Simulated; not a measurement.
This NaCaBr2 structure is the end of a relaxation. The cell was found from a structure generator's guess, not taken from experiment.

The calculation used an electronic-structure code, DFT PBE, scalar-relativistic, plane waves, PAW. Cutoff 420 eV, Γ-centred mesh, Gaussian smearing, no spin polarisation.

```
Na Ca Br
1.0
    -2.00221    4.22506    3.55344
     2.00221   -4.22506    3.55344
     2.00221    4.22506   -3.55344
Na Ca Br
1 1 2
Direct
  0.85279 0.85279 0.00000
  0.39988 0.89988 0.50000
  0.97169 0.19705 0.77464
  0.42241 0.19705 0.22536
```

Formation energies are uncorrected and refer to the elements' standard structures at the same level. The references include crystalline Br.

Problem. What space group does it have?

Solution. Imm2 (No. 44), with Na and Ca ordered on tungsten carbide sites. Conventional cell: a = 4.004 Å, b = 8.450 Å, c = 7.107 Å. Na has 6 Br at 3.10–3.26 Å; Ca has 6 Br at 3.12–3.14 Å; Br is surrounded by 3 Na at 3.10–3.26 Å and 3 Ca at 3.12–3.14 Å.

Problem. How far does it lie from the elements in energy?

Solution. −1.33 eV/atom. It lies below the elements, which doesn't yet make it stable against other compounds or structures.

Problem. Is it a metal?

Solution. Yes, bands cross the Fermi level on the 14×14×14 mesh.

Problem. From what recipe could a structure generator have reached it?

Solution. One such recipe: 3-, 6-connected net, the two elements on its two kinds of vertex, guests in its cages (Imm2, No. 44). Other recipes can lead to the same cell.

The last run used a 14×14×14 mesh for its 4-atom cell and Gaussian smearing of 0.10 eV. An odd number of electrons in the primitive cell allows no gap without spin; a larger cell or a magnetic state could open one. The cell is a metal run without spin; a magnetic state may lie lower. The reference form of Br is held partly by dispersion forces, which this level lacks. Symmetry constrained the relaxation, so the result can be a saddle point.

Wall-clock times with 4 atoms in the input, where recorded: PBE single point, 12 s; PBE cell relaxation (2 runs), 5.5 to 22 min each. They ran on one thread of Arm Neoverse V1. Launch command: `dft run input.yaml --threads 1 --pin off --max-ram 2560MiB --backend cpu --events-out ev --progress --plain --runs-dir out`. This isn't a like-for-like benchmark. The hosts were shared with other jobs. The program was a development build.
